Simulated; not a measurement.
What a trial cell of LiAl4As4 relaxes into

These are results of DFT PBE, scalar-relativistic, plane waves, PAW, not measurements. Cutoff 420 eV, Gaussian smearing, Γ-centred meshes. Cell and atoms relax first on a coarse mesh and then on a finer one. In between, the cell is made exact in the group found at 0.06 Å. In metals the finer mesh still leaves noise of several meV/atom or more. The steps can't lower the symmetry of their start. No spin polarisation.

The cell of LiAl4As4 is invented: Li between sheets of the MnAs type, stage 1 (Pm, No. 6) (host AlAs; sites filled 1 of 2). A sheet's type names the database crystal that the layer was cut from. Lengths were set from tabulated atomic sizes, so they are only a guess.

```
CELL_PARAMETERS angstrom
4.33620 0.00000 0.00000
0.00000 8.67240 0.00000
0.00000 0.00000 5.40569
ATOMIC_POSITIONS crystal
Li 0.25000 0.50000 0.62181
Al 0.50000 0.50000 0.24550
Al 0.50000 0.00000 0.24550
Al 0.00000 0.75000 0.24550
Al 0.00000 0.25000 0.24550
As 0.50000 0.75000 0.49100
As 0.50000 0.25000 0.49100
As 0.00000 0.50000 0.00000
As 0.00000 0.00000 0.00000
```

Energies over the elements count from the elements' standard structures at the same level, with no fitted energy shifts.

**Question.** Where does the relaxation end?

**Answer.** The symmetry goes from Pm (No. 6) to Pmm2 (No. 25). The volume per atom grows by 9.7 %, from 22.6 to 24.8 Å³. The shortest distance goes from 2.31 Å (Li–Al) to 2.53 Å (Al–As). The end is written in a standard setting, so origin, axes and order of atoms can differ from the start's. Conventional cell: a = 4.339 Å, b = 8.121 Å, c = 6.327 Å. Li has 4 As at 2.67–2.72 Å, 1 Al at 3.03 Å and 1 Al at 3.30 Å; Al on a site of symmetry mm2 has 4 As at 2.54–2.58 Å, 4 Al at 2.98 Å, 1 Li at 3.03 Å and 1 Li at 3.30 Å; Al on a second site of symmetry mm2 has 4 As at 2.56–2.57 Å and 4 Al at 2.97 Å; Al on a site of symmetry m is surrounded by 4 As at 2.53–2.57 Å and 4 Al at 2.97–2.98 Å; As on a site of symmetry m has 4 Al at 2.54–2.57 Å and 1 Li at 2.67 Å; 2 more sites not described.

```xyz
9
Lattice="4.3385 0.0000 0.0000 0.0000 8.1212 0.0000 0.0000 0.0000 6.3270" Properties=species:S:1:pos:R:3 pbc="T T T"
Li    0.0000    4.0606    4.6753
Al    0.0000    4.0606    1.3745
Al    0.0000    0.0000    1.3866
Al    2.1693    6.0980    1.5395
Al    2.1693    2.0232    1.5395
As    0.0000    6.0713    2.9223
As    0.0000    2.0499    2.9223
As    2.1693    4.0606    6.3125
As    2.1693    0.0000    0.0147
```

**Question.** How does it come out in energy, and is it a metal?

**Answer.** The formation energy is −0.31 eV/atom. The gap on the 10×6×6 mesh of the 9-atom cell is 0 eV (a metal).

Whether it is stable depends on the other phases of the system, which aren't compared here.

The last run used Gaussian smearing of 0.10 eV. An odd number of electrons in the primitive cell allows no gap without spin; a larger cell or a magnetic state could open one. The cell is a metal run without spin; a magnetic state may lie lower. The reference form of As is held partly by dispersion forces, which this level lacks. A structure relaxed within its symmetry needn't be a true minimum.

Wall-clock times with 9 atoms in the input, where recorded: PBE single point, 23 s; PBE cell relaxation (2 runs), 5.1 to 47 min each. They ran on one thread of Arm Neoverse N1. Launch command: `dft run input.yaml --threads 1 --pin off --max-ram 2560MiB --backend cpu --events-out ev --progress --plain --runs-dir out`. This isn't a like-for-like benchmark. The machines were shared with other jobs. The program was a development build.
